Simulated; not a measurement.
Y, simple cubic: geometry optimisation

Theory: DFT, LDA (PW92), plane waves (420 eV) with PAW, scalar-relativistic. (PAW data from PBE, frozen cores regenerated.)

k-point mesh 10×10×10, Fermi-Dirac smearing 0.1 eV, no spin polarisation. Cell and atoms relax.

Starting structure:

```yaml
crystal:
  lattice:
    - [3.2912715962, 0.0, 0.0]
    - [0.0, 3.2912715962, 0.0]
    - [0.0, 0.0, 3.2912715962]
  atoms:
    - { symbol: "Y", position: [0.0, 0.0, 0.0] }
hamiltonian:
  xc: lda
  pseudopotentials:
    kind: paw
    paw:
      "Y": "pseudopotentials/Y.paw"
basis:
  ecutwfc: 420
  fft_grid_basis: typed
kpoints:
  mp_grid: { grid: [10, 10, 10], shift: [0, 0, 0] }
magnetization:
  spin_polarized: false
scf:
  occupations: { method: fermi_dirac, width: 0.1 }
relax:
  max_steps: 60
  f_tol: 0.01
  cell: {}
```

Q: The pressure at the start is -3.4 GPa. By how much does the volume change?

A: From 35.65 to 30.98 Å³ per atom, -13.1 %. The final cell has a = 3.141 Å.

Q: How much energy does the relaxation gain?

A: 54.9 meV per atom.

Timing: the run behind this took 1.2 s of wall time on 2 threads of AMD EPYC 9R45 (Zen 5). The host was shared, so the time is rough. The program was a development build.
